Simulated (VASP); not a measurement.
# PtSe: single point with PBE

PtSe:

```
CELL_PARAMETERS angstrom
0.00000 3.03745 3.03745
3.03745 0.00000 3.03745
3.03745 3.03745 0.00000
ATOMIC_POSITIONS crystal
Pt 0.00245 0.99969 0.00145
Se 0.24274 0.24209 0.26587
```

The cell comes from a database or a generator and needn't be the stable form of this composition.

The cell isn't the ideal one: atoms moved at random, drawn with an rms of 0.05 Å.

```
Program             : VASP 6.6.1
Task                : single point
Functional          : PBE
Potentials or basis : VASP PAW PBE potentials, release 64 (Pt, Se)
Cutoff              : 520 eV
k mesh              : 8 × 8 × 8
Occupations         : fermi-dirac, width 0.05 eV
Spin                : no spin polarisation
```

- Pressure: -11.1 GPa
- Largest force: 0.107 eV/Å
- Band gap on the k mesh: none (metal or under the smearing width)

Forces in eV/Å, atoms in the order of the input:
```
Pt   0.041  0.031 -0.094
Se  -0.041 -0.031  0.094
```

Stress tensor (GPa, compression positive):
```
-11.07  -0.12   0.01
 -0.12 -11.07   0.03
  0.01   0.03 -11.06
```

Levels at points of the mesh, in eV from the Fermi level:
```tsv
k point	band 4	band 5	band 6	band 7	band 8	band 9	band 10	band 11	band 12	band 13
(0.00, 0.00, 0.00)	-4.23	-2.10	-2.10	0.34	1.61	1.68	1.77	6.59	6.60	6.61
(0.50, 0.00, 0.00)	-4.10	-2.01	-1.95	-1.80	0.55	0.64	2.39	7.33	7.44	7.58
(0.00, 0.50, 0.00)	-4.09	-2.02	-1.95	-1.81	0.53	0.63	2.41	7.32	7.46	7.60
(0.00, 0.00, 0.50)	-3.94	-2.04	-2.00	-1.93	0.37	0.43	2.53	7.44	7.58	7.60
(0.50, 0.50, 0.50)	-4.01	-2.04	-1.96	-1.86	0.44	0.55	2.47	7.33	7.51	7.64
(0.50, 0.50, 0.00)	-3.40	-2.07	-1.85	-1.84	-0.99	-0.81	4.24	4.51	8.90	10.74
(0.00, 0.50, 0.50)	-3.48	-2.07	-1.84	-1.84	-0.93	-0.86	4.26	4.48	8.90	10.78
(0.50, 0.00, 0.50)	-3.49	-2.07	-1.84	-1.84	-0.92	-0.87	4.26	4.48	8.90	10.79
```

Run time: 110 s on 1 thread of AMD EPYC 9R45 (Zen 5), on a shared host, peak memory 0.33 GiB.

Spin-orbit coupling is left out, which matters for the levels of Pt.
